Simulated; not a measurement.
# Structure optimisation: samarium, simple cubic

The calculation used an electronic-structure code, DFT, LDA (PW92), plane waves (420 eV) with PAW, scalar-relativistic. The PAW files were generated under PBE, with cores re-solved for the functional.

k-point mesh 8×8×8, Fermi-Dirac smearing 0.05 eV, starting moments 5.00, -5.00 μB. Cell and atoms relax.

Starting structure:

```yaml
crystal:
  lattice:
    - [0.00000, 3.29472, 3.29472]
    - [3.29472, 0.00000, 3.29472]
    - [3.29472, 3.29472, 0.00000]
  atoms:
    - { symbol: Sm, position: [0.00000, 0.00000, 0.00000] }
    - { symbol: Sm, position: [0.50000, 0.50000, 0.50000] }
```

Task: What cell does the relaxation end in?

Result: Pm-3m (spin ignored) with a = 3.020 Å; 27.55 Å³ per atom against 35.76 at the start (-23.0 %).

Task: How much energy does the relaxation gain?

Result: 72.7 meV per atom.

Task: Which magnetic state does it end in?

Result: antiferromagnetic, largest moment 5.54 μB in the atomic sphere; moments 5.54, -5.54 μB.

The f occupation was not exhaustively searched.

Timing: the run behind this (2 atoms in its input) took 25 s on 4 threads of Intel Xeon at 2.5 GHz (Skylake/Cascade Lake), with a peak memory of 0.47 GiB. The host was shared, and the program was a development build.
